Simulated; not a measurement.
## Two states of LaVO3

```
CELL_PARAMETERS angstrom
0.00000 4.06882 4.06882
4.06882 0.00000 4.06882
4.06882 4.06882 0.00000
ATOMIC_POSITIONS crystal
V 0.00000 0.00000 0.00000
V 0.50000 0.50000 0.50000
O 0.75000 0.25000 0.25000
O 0.25000 0.75000 0.75000
O 0.25000 0.75000 0.25000
O 0.75000 0.25000 0.75000
O 0.25000 0.25000 0.75000
O 0.75000 0.75000 0.25000
La 0.25000 0.25000 0.25000
La 0.75000 0.75000 0.75000
```

Level: PBE, with U_eff = 4.49 eV on V d (all-electron-ortho-atomic projectors); 420 eV; 5×5×5 Γ-centred mesh; fermi-dirac occupations (width 0.1 eV); the program, fixed geometry.

State A: V1 up, V2 down (collinear spin). State B: V1 up, V2 up (collinear spin).

Problem. Which state is lower, and how do they differ?

Solution. State A is lower by 4.7 meV an atom at zero smearing.

| state | free energy (meV/atom) | largest moment in a small sphere (μB) | net moment (μB/cell) | gap on mesh (eV) | pressure (GPa) | largest force (eV/Å) |
| --- | --- | --- | --- | --- | --- | --- |
| A | 0.0 | 1.55 | 0.00 | 2.21 | -12.1 | 0.11 |
| B | 4.7 | 1.55 | 4.00 | 1.79 | -11.9 | 0.12 |

Origin: a known structure type with other elements, at an estimated volume, so it need not be a known compound. Caveats: atoms or cell far from equilibrium; the state breaks the symmetry of the cell; an odd or shifted mesh can miss the band edges, so this level's true gap may be smaller.

Time and hardware: two timed runs behind this (inputs of 10 atoms) needed 2.2 min of wall time each, on 2 threads (processor not recorded). The program was a development build.
